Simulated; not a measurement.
**GdZn (CsCl type): equation of state**

Aim: the bulk modulus of GdZn (CsCl type) from energies at several volumes around the relaxed one.

Computed with an electronic-structure code (DFT r²SCAN, scalar-relativistic, plane waves, PAW, unless a step's input says otherwise).

2 further runs of the same task are left out: 1 for a known fault of the program, 1 that didn't finish.

## (1) The starting structure

It takes space group Pm-3m (No. 221, cubic). Conventional cell: a = 3.584 Å, b = 3.584 Å, c = 3.584 Å, α = 90.00°, β = 90.00°, γ = 90.00°. Gd (site symmetry m-3m) is surrounded by 8 Zn at 3.10 Å. Around Zn (site symmetry m-3m) lie 8 Gd at 3.10 Å.

As a file:

```cif
data_structure
_symmetry_space_group_name_H-M 'Pm-3m'
_symmetry_Int_Tables_number 221
_cell_length_a 3.5837
_cell_length_b 3.5837
_cell_length_c 3.5837
_cell_angle_alpha 90.000
_cell_angle_beta 90.000
_cell_angle_gamma 90.000
_cell_volume 46.02
loop_
_atom_site_label
_atom_site_type_symbol
_atom_site_symmetry_multiplicity
_atom_site_Wyckoff_symbol
_atom_site_fract_x
_atom_site_fract_y
_atom_site_fract_z
_atom_site_occupancy
Gd1 Gd 1 a 0.00000 0.00000 0.00000 1
Zn1 Zn 1 b 0.50000 0.50000 0.50000 1
```

This cell comes from an earlier session at r²SCAN: 23.012 Å³/atom at 0.00 GPa, on a 10×10×10 mesh.

Volume factors to run: 0.980, 1.020, 0.960, 1.040, 1.070.

## (2) Scaling the volume by 0.980

The input, input.yaml:

```yaml
crystal:
  lattice:
    - [3.5596193025, 0.0, 0.0]
    - [0.0, 3.5596193025, 0.0]
    - [0.0, 0.0, 3.5596193025]
  atoms:
    - { symbol: Gd, position: [0.0, 0.0, 0.0], spin: 8.03 }
    - { symbol: Zn, position: [0.5, 0.5, 0.5] }
basis:
  ecutwfc: 500
  ecutrho_ratio: 4
kpoints:
  mp_grid: { grid: [10, 10, 10] }
hamiltonian:
  xc: r2scan
scf:
  occupations: { method: gaussian, width: 0.05 }
output:
  forces: true
  stress: true
  eigenvalues: true
  populations: true
magnetization:
  spin_polarized: true
```

Command:

```bash
$ dft run input.yaml --threads 2 --pin off --max-ram 2662MiB --backend cpu --events-out ev --progress --plain --runs-dir out
```

The runs that follow: Volume × 1.020; Scaling the volume by 0.960; Volume × 1.040; At 1.070 of the relaxed volume.

Q: Predict the outcome of this session. Wanted: V0; B0; B0′; scatter of the fit.

As calculated:

```
          quantity           value
                V0  23.013 Å³/atom
                B0          62 GPa
               B0′             3.9
scatter of the fit  0.003 meV/atom
```

In words: A third-order Birch–Murnaghan fit puts the minimum at 23.01 Å³/atom with a bulk modulus of 62 GPa. One per cent of compression takes about 0.62 GPa. These are values at 0 K without zero-point motion. No U acts on the 4f shell, so its levels can lie too near the Fermi level. Spin–orbit coupling is left out, though the cell holds Gd; it splits the 4f levels.

Cost: 6 of the runs behind this (inputs of 2 atoms) took 18 to 34 s of wall time each (median 21 s), on 2 threads of Arm Neoverse V2. The hosts were shared, so the times are rough. The program was a development build.
